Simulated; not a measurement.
Ionic part of the dielectric constant of Mg₂ZnO₃, mode by mode

All numbers below come from DFT PBE, scalar-relativistic, plane waves, PAW. Plane waves to 420 eV; Γ-centred k mesh 12×12×12; fixed occupations. No spin polarisation. Phonons by linear response, acoustic sum rule imposed.

Space group I-4m2 (No. 119), tetragonal, a = 3.275 Å, c = 13.707 Å. Mg is surrounded by 4 O at 1.98–2.00 Å; Zn has 4 O at 2.01 Å; O on a site of symmetry 2mm is surrounded by 2 Mg at 1.98 Å and 2 Zn at 2.01 Å; O on a site of symmetry -4m2 is surrounded by 4 Mg at 2.00 Å.

The cell was found from a structure generator's guess, not taken from experiment.

The primitive cell has V = 73.53 Å³ and ε∞,xx = 3.559. Each polar mode adds Δε = (4.92064×10⁷/V)·S/ν² along x, with S its oscillator strength in e²/amu, ν in cm⁻¹ and V in Å³.

Question: From these modes, find each Δε and ε0,xx.
```
ν (cm⁻¹)  S_xx (e²/amu)
  148.40         0.0057
  391.70         0.4911
  480.00          0.319
  514.97         0.2284
```

Answer:
```csv
ν (cm⁻¹),Δε
148.40,0.17
391.70,2.14
480.00,0.93
514.97,0.58
```

The sum is 3.82, so ε0,xx = 7.38; the run's tensor has 7.38.

Question: Where do the longitudinal modes lie for a wave vector along x?

Answer: At 150.05, 430.80, 500.55, 639.32 cm⁻¹. The Lyddane–Sachs–Teller product Π(ν_LO/ν_TO)² = 2.07 agrees with ε0/ε∞ = 2.07.

The PBE phonon run behind this took 30 min of wall time on 4 threads of Intel Xeon Platinum 8488C (Sapphire Rapids), with a peak memory of 6.5 GiB. Command: `dft run input.yaml --threads 4 --pin off --max-ram 8192MiB --backend cpu --events-out ev --progress --plain --runs-dir out`. The host was shared with other jobs. The program was a development build.
